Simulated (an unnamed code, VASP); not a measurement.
## SiN: VASP beside the unnamed code

INCAR

```
SYSTEM = SiN
ALGO = Normal
EDIFF = 1E-6
EDIFFG = -0.04
ENCUT = 600
GGA = PE
IBRION = 2
ISIF = 3
ISMEAR = 0
ISPIN = 2
LASPH = .True.
LCHARG = .False.
LORBIT = 11
LREAL = .False.
LWAVE = .False.
MAGMOM = 0 0.39
NELM = 150
NSW = 90
PREC = Accurate
SIGMA = 0.1
```

KPOINTS

```
k-points
0
Gamma
  6 6 6
  0 0 0
```

The input POSCAR:

```
SiN
1.0
    2.5972690247      0.0000000000      0.0000000000
    0.0000000000      2.5972690247      0.0000000000
    0.0000000000      0.0000000000      3.4042776146
Si N
1 1
Direct
    0.5000000000      0.5000000000      0.5000000000
    0.0000000000      0.0000000000      0.0000000000
```

Input for the unnamed code:

```yaml
crystal:
  lattice:
    - [2.5972690247, 0.0, 0.0]
    - [0.0, 2.5972690247, 0.0]
    - [0.0, 0.0, 3.4042776146]
  atoms:
    - { symbol: Si, position: [0.5, 0.5, 0.5] }
    - { symbol: "N", position: [0.0, 0.0, 0.0], spin: 0.39 }
basis:
  ecutwfc: 420
kpoints:
  mp_grid: { grid: [6, 6, 6] }
hamiltonian:
  xc: pbe
scf:
  occupations: { method: gaussian, width: 0.1 }
  lower_state_search: "off"
output:
  forces: true
  stress: true
  eigenvalues: true
  populations: true
magnetization:
  spin_polarized: true
relax:
  adjacent_minimum: "off"
  f_tol: 0.04
  max_steps: 70
  cell: { stress_tol: 0.4 }
```

Alike in both runs: task relaxation of cell and atoms; functional PBE; k mesh 6 × 6 × 6; occupations gaussian, width 0.1 eV; collinear spin.

```csv
,VASP,unnamed code
version,VASP 6.6.1,unnamed code
potentials or method,"VASP PAW PBE potentials, release 64 (Si, N)","scalar-relativistic, plane waves, PAW"
plane-wave cutoff (eV),600,420
valence electrons in the cell,9,9
```

|  | VASP | unnamed code | unnamed code less VASP |
| --- | --- | --- | --- |
| gap on the k mesh at the Fermi level, each at its own relaxed structure (eV) | none | none | - |
| net moment per atom (μB) | 0.00 | 0.00 | 0.000 |
| relaxed volume (Å³/atom) | 8.93 | 8.95 | +0.019 |
| relaxed cell length with the largest relative difference (Å) | 2.607 | 2.610 | +0.0030 |
| energy change over the relaxation (meV/atom) | -545 | -545 | +0.1 |

A gap of «none» marks a metal or a gap that the smearing closes. The unnamed code warned: «seeded_moment_not_kept».

Caveats: the k mesh is coarse (spacing up to 0.40 Å⁻¹), so the values aren't converged; the volume moved by over 15 % (VASP).

Time and hardware:

|  | VASP | unnamed code |
| --- | --- | --- |
| wall time | not given | 8.2 s |
| run on | 1 core | 1 thread |
| processor | Intel Xeon Platinum 8488C (Sapphire Rapids) | Intel Xeon 6975P-C (Granite Rapids) |
| launch command | `mpirun -np 1 vasp_std > vasp.out` | `dft run input.yaml --threads 1 --pin off --max-ram 2560MiB --backend cpu --events-out ev --progress --plain --runs-dir out` |

Each time is that of a single run on a shared host, so it is rough. The unnamed code's time covers its whole relaxation, of 9 steps. The unnamed code was a development build.
